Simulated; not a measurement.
Method: r²SCAN, scalar-relativistic; no spin polarisation; PAW, 500 eV, Γ-centred 10×10×10 mesh, 0.05 eV Gaussian smearing. The datasets are the program's generated set soft_2.

A crystal of composition XAs, relaxed at this level of theory, gives this pattern between 10° and 80°.

Cu Kα1 powder pattern (kinematic, no thermal factors).
```tsv
2θ (°)	relative intensity
25.65	43
29.70	100
42.51	77
50.31	23
52.71	28
61.68	13
67.92	10
69.94	37
77.78	28
```

**Question.** Which lattice and cell does the pattern come from?

**Answer.** Cubic, space group Fm-3m (No. 225), a = 6.010 Å, b = 6.010 Å, c = 6.010 Å, α = 90.00°, β = 90.00°, γ = 90.00°. The line positions fix the lattice at most, not the space group, and lines under 1 % of the strongest aren't listed; this is the group of the computed cell.

The calculation on XAs, where X is one element, gave:

```json
{
  "Band gap": "zero (metallic)",
  "Density of states at the Fermi level": "0.72 states/(eV·atom)",
  "Bader charges": "X 1.84; As -1.84 e",
  "f electrons (orthogonalised atomic orbitals)": "X 0.54",
  "Bulk modulus (Birch–Murnaghan)": "105 GPa",
  "Pressure derivative B0′": "4.3"
}
```

Sites: X on 4b, As on 4a.

**Question.** Which element is X?
A. Ac
B. Ra
C. Pa
D. Th

**Answer.** D. X is Th, so the compound is ThAs.

The start was a prototype's sites filled with these elements; the Crystallography Open Database holds the compound in this structure.

For elements this heavy, spin–orbit coupling would shift levels and gaps; it isn't included here. The cell is a metal with an odd number of electrons, and spin polarisation wasn't tried.

Timing: 6 of the runs behind this (r2SCAN single point; inputs of 2 atoms) took 6.6 to 22 s of wall time each (median 7.6 s), on 2 threads (processor not recorded). The program was a development build.
